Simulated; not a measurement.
Ca2TeSe, ordered on the rocksalt lattice (P4/mmm) with 4 atoms a cell, relaxed with r2SCAN: 4 runs in a plane-wave code, each a calculation of independent-particle optics. It is tetragonal, P4/mmm (No. 123); a = 4.367 Å, c = 6.175 Å in the conventional setting, 29.44 Å³ an atom. Around Se lie 6 Ca at 3.09 Å; around Ca lie 2 Se at 3.09 Å and 4 Te at 3.09 Å; around Te lie 6 Ca at 3.09 Å; around Ca lie 2 Te at 3.09 Å and 4 Se at 3.09 Å. The structure was generated, not taken from experiment, and needn't be the ground state; spin polarisation is off.

```xyz
4
Lattice="4.3668 0.0000 0.0000 0.0000 4.3668 0.0000 0.0000 0.0000 6.1749" Properties=species:S:1:pos:R:3 pbc="T T T"
Se    0.0000    0.0000    0.0000
Ca    0.0000    0.0000    3.0874
Te    2.1834    2.1834    3.0874
Ca    2.1834    2.1834    0.0000
```

On meshes this coarse, single peaks can be features of the mesh. No local fields, no excitons; the zone sum runs over the cells of the mesh, and ε∞ includes the bands left out of the spectrum. Up to four peaks are listed, those above 15 % of the tallest and inside the complete range; the four can differ from row to row. Rows marked drawn have settings drawn at random (some not listed).

```json
{"functional": "PBE", "k mesh": "4×4×4", "broadening (eV)": "0.1", "scissors (eV)": "0.00", "range (eV)": "0–13", "settings": "chosen", "direct gap on the mesh before scissors (eV)": "1.72", "ε∞ xx": "6.72", "ε∞ yy": "6.72", "ε∞ zz": "6.67", "complete up to (eV)": "13.0", "tallest peaks of mean ε₂ (eV)": "4.85 5.30 6.60 10.35"}
{"functional": "r2SCAN", "k mesh": "4×4×4", "broadening (eV)": "0.1", "scissors (eV)": "0.00", "range (eV)": "0–13", "settings": "chosen", "direct gap on the mesh before scissors (eV)": "2.15", "ε∞ xx": "5.79", "ε∞ yy": "5.79", "ε∞ zz": "5.75", "complete up to (eV)": "13.0", "tallest peaks of mean ε₂ (eV)": "5.40 5.95 7.00 7.25"}
{"functional": "PBE", "k mesh": "4×4×4", "broadening (eV)": "0.1", "scissors (eV)": "0.85 (to HSE06)", "range (eV)": "0–13", "settings": "chosen", "direct gap on the mesh before scissors (eV)": "1.72", "ε∞ xx": "5.90", "ε∞ yy": "5.90", "ε∞ zz": "5.86", "complete up to (eV)": "13.0", "tallest peaks of mean ε₂ (eV)": "5.70 6.15 7.45 11.20"}
{"functional": "PBE", "k mesh": "4×4×2", "broadening (eV)": "0.03", "scissors (eV)": "0.60", "range (eV)": "2–30", "settings": "drawn", "direct gap on the mesh before scissors (eV)": "1.71", "ε∞ xx": "6.12", "ε∞ yy": "6.12", "ε∞ zz": "6.08", "complete up to (eV)": "30.0", "tallest peaks of mean ε₂ (eV)": "4.75 5.20 5.45 5.85"}
```

No spin-orbit coupling is included; it can move band edges with weight on the heavy atoms by tenths of an eV.

Time and hardware: 4 timed runs behind this (inputs of 4 atoms) took 17 to 28 s of wall time each, on 4 threads of Arm Neoverse V2. Launch command: `dft run input.yaml --threads 4 --pin off --max-ram 3686MiB --backend cpu --events-out ev --progress --plain --runs-dir out`. The hosts were shared with other jobs. The program was a development build.
